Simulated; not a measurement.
A crystal relaxed with r2SCAN in a PAW code has space group F-43m (No. 216) and a = 6.175 Å.

```json
{"atom": "Na", "site": "4a", "x": "0.0000", "y": "0.0000", "z": "0.0000"}
{"atom": "Xx", "site": "4d", "x": "0.2500", "y": "0.2500", "z": "0.7500"}
```

r2SCAN gives a direct gap of 5.55 eV at Γ. With HSE06 the gap is 6.25 eV and direct, at Γ. Meshes: r2SCAN 8×8×8, HSE06 6×6×6. r2SCAN's ε∞ is 2.0 in all directions.

Task: Which element is Xx?
A. Cl
B. F
C. H
D. I

Result: A. Xx is Cl: zincblende NaCl. Around Na lie 4 Cl at 2.67 Å; around Cl lie 4 Na at 2.67 Å.

Values at 0 K without nuclear motion; spin polarisation is off, and the phase may be a hypothetical one.

The meshes of the hybrids are coarse, so their gaps aren't converged to the digits shown.

Cost: 8 timed runs behind this (inputs of 2 atoms) needed 1.4 to 40 s of wall time each (median 7.3 s), on 2 threads of Arm Neoverse V1. The hosts were shared, so the times are rough. The program was a development build.
